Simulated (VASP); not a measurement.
Crystal: TiBrF3.

```
CELL_PARAMETERS angstrom
5.89920 0.00000 0.00000
-2.94960 5.10885 0.00000
0.00000 0.00000 4.97006
ATOMIC_POSITIONS crystal
Ti 0.00000 0.00000 0.48843
Ti 0.00000 0.00000 0.98843
Br 0.66667 0.33333 0.74928
Br 0.33333 0.66667 0.24928
F 0.85348 0.14652 0.23827
F 0.70695 0.85348 0.73827
F 0.14652 0.29305 0.73827
F 0.85348 0.70695 0.23827
F 0.14652 0.85348 0.73827
F 0.29305 0.14652 0.23827
```

The cell was built by a generator and needn't be a form met in nature.

* Program: VASP 6.6.1
* Task: relaxation of cell and atoms
* Functional: PBE
* Potentials or basis: VASP PAW PBE potentials, release 64 (Ti_sv, Br, F)
* Cutoff: 520 eV
* k mesh: 3 × 3 × 3
* Occupations: gaussian, width 0.15 eV
* Spin: no spin polarisation

At the start: pressure 10.3 GPa; volume 14.98 Å³/atom.

Where does the relaxation end?

Over 24 steps the energy falls by 100.1 meV/atom and the volume is 18.55 Å³/atom (+23.8 %); space group P6_3mc (No. 186, to 0.05 Å).

Step by step:
```
step  energy change (eV)  largest force (eV/Å)  pressure (GPa)  volume (Å³)
   1              0.0000                0.0882           10.34       149.79
   2             -0.3856                1.5655           -3.66       171.67
   3             -0.4758                1.1427            0.00       164.35
   4             -0.7658                0.7062            0.31       169.59
   5             -0.9475                0.0660            0.44       180.25
   6             -0.9470                0.0515            0.82       179.57
   7             -0.9473                0.0553            0.92       179.88
   8             -0.9684                0.1736            3.59       184.49
   9             -0.7970                0.5926           -5.46       198.73
  10             -0.9105                0.4001           -2.96       192.11
  11             -0.9449                0.2784           -2.04       188.45
  12             -0.9564                0.2098           -1.41       186.46
  13             -0.9600                0.1948           -1.15       185.47
  14             -0.9613                0.1756           -0.99       184.98
  15             -0.9618                0.1707           -0.87       184.73
  16             -0.9714                0.1031           -1.21       186.00
  17             -0.9724                0.0874           -0.95       186.17
  18             -0.9742                0.0855           -0.63       186.51
  19             -0.9771                0.0907           -0.75       187.18
  20             -0.9805                0.1009           -0.72       188.52
  21             -0.9869                0.1163           -0.02       187.19
  22             -0.9885                0.1596            0.39       186.31
  23             -0.9935                0.1064            0.10       186.02
  24             -1.0008                0.0603           -0.01       185.45
```

Final structure:
```
CELL_PARAMETERS angstrom
6.31455 0.00000 0.00000
-3.15728 5.46856 0.00000
0.00000 0.00000 5.37049
ATOMIC_POSITIONS crystal
Ti 0.00000 0.00000 0.49013
Ti 0.00000 0.00000 0.99013
Br 0.66667 0.33333 0.74683
Br 0.33333 0.66667 0.24683
F 0.86839 0.13161 0.23851
F 0.73678 0.86839 0.73851
F 0.13161 0.26322 0.73851
F 0.86839 0.73678 0.23851
F 0.13161 0.86839 0.73851
F 0.26322 0.13161 0.23851
```

Caveat: the k mesh is coarse (spacing up to 0.42 Å⁻¹), so the values aren't converged; the volume moved by over 15 % at a fixed basis, so the end points are rough.

Cost: the PBE cell relaxation behind this (10 atoms in its input) took 7.7 min of wall time on one MPI rank of AMD EPYC 9R14 (Zen 4). Command: `mpirun -np 1 vasp_std > vasp.out`. The host was shared with other jobs, which can slow a run.
